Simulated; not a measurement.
The system is HfGe.

```
Hf Ge
1.0
     3.59577    0.00000    0.00000
     0.00000    3.59577    0.00000
     0.00000    0.00000    3.59577
Hf Ge
1 1
Direct
  0.00000 0.00000 0.00000
  0.50000 0.50000 0.50000
```

The cell was built by a generator and needn't be a form met in nature.

```yaml
Program: an electronic-structure code
Task: relaxation of cell and atoms
Functional: HSE06
Potentials_or_basis: built-in PAW
Cutoff: "420 eV (not typed: the program's choice for these potentials)"
k_mesh: 4 × 4 × 4
Occupations: fermi-dirac, width 0.05 eV
Spin: no spin polarisation
```

At the start: volume 23.25 Å³/atom.

Question: Where does the relaxation end?

Answer: It ends after 6 steps and the volume is 19.00 Å³/atom (-18.3 %); space group Pm-3m (No. 221, to 0.05 Å).

Step by step:
```tsv
step	energy change (eV)	largest force (eV/Å)	volume (Å³)
1	0.0000	0.0000	46.49
2	-0.4838	0.0000	40.02
3	-0.5167	0.0000	37.25
4	-0.5222	0.0000	38.04
5	-0.5222	0.0000	38.00
6	-0.5199	0.0000	38.00
```

Final structure:
```xyz
2
Lattice="3.3620 0.0000 0.0000 0.0000 3.3620 0.0000 0.0000 0.0000 3.3620" Properties=species:S:1:pos:R:3 pbc="T T T"
Hf    0.0000    0.0000    0.0000
Ge    1.6810    1.6810    1.6810
```

Caveat: the k mesh is coarse (spacing up to 0.44 Å⁻¹), so the values aren't converged, least of all with exact exchange; the volume moved by over 15 %; the plane-wave basis is chosen anew once the cell has moved, so the energies of steps on either side of that aren't comparable; the PAW data sets come from PBE, with cores solved anew for the run's functional, which leaves a small shift of forces and pressure.

Run time: the HSE06 cell relaxation behind this (2 atoms in its input) took 72 s on one NVIDIA H100 GPU, with 2 threads of AMD EPYC 7R13 (Zen 3). The host was shared with other jobs. The program was a development build.
